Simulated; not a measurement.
The calculation used DFT PBE, scalar-relativistic, plane waves, PAW. Settings: cutoff 420 eV, Γ-centred meshes spaced at most about 0.3 Å⁻¹ (2π included), Gaussian smearing. No spin polarisation.

These are static total energies at zero pressure.

**Question.** Which of these relaxed structures of ZnCd₃Se₂S₂ is the lowest in energy?
A.

```xyz
8
Lattice="0.0000 4.2165 5.9300 4.1883 0.0000 5.9300 4.1883 4.2165 0.0000" Properties=species:S:1:pos:R:3 pbc="T T T"
Zn    4.1883    4.2165    0.0939
Cd    6.2824    6.3248    8.8188
Cd    2.0941    2.1083    2.8888
Cd    4.1883    4.2165    5.9739
Se    4.1883    6.4482    4.5236
Se    4.1883    1.9849    4.5236
S     6.3984    4.2165    7.3437
S     1.9781    4.2165    7.3437
```

B.

```xyz
8
Lattice="4.1908 0.0000 0.0000 -2.0954 3.6293 0.0000 0.0000 0.0000 13.8408" Properties=species:S:1:pos:R:3 pbc="T T T"
Zn    0.0000    0.0000    0.0201
Cd    0.0000    2.4196   10.6499
Cd    2.0954    1.2098    6.9386
Cd    0.0000    2.4196    3.2209
Se    2.0954    1.2098    9.6008
Se    0.0000    2.4196    5.8909
S     0.0000    2.4196   13.2098
S     0.0000    0.0000    2.3721
```

**Answer.** A. The other, B, lies 23 meV/atom higher. Forms: A Fmm2; B P3m1. Counting S or Se atoms around Cd and Zn (for each partner element, those within 1.25 times its shortest distance or 1.15 times the sum of covalent radii, where it is the nearest in units of that sum or under 1.3): A has Zn 4, Cd 4; B has Zn 4, Cd 4. Both come from invented guesses. The lowest form computed isn't among them: it has space group Pmn2_1 (No. 31), 26.2 Å³/atom and lies 7 meV/atom below the best shown.

Cells relaxed within their symmetry can be saddle points. Some structure types and database cells were kept out of the candidates from the start, so a known form may be missing.
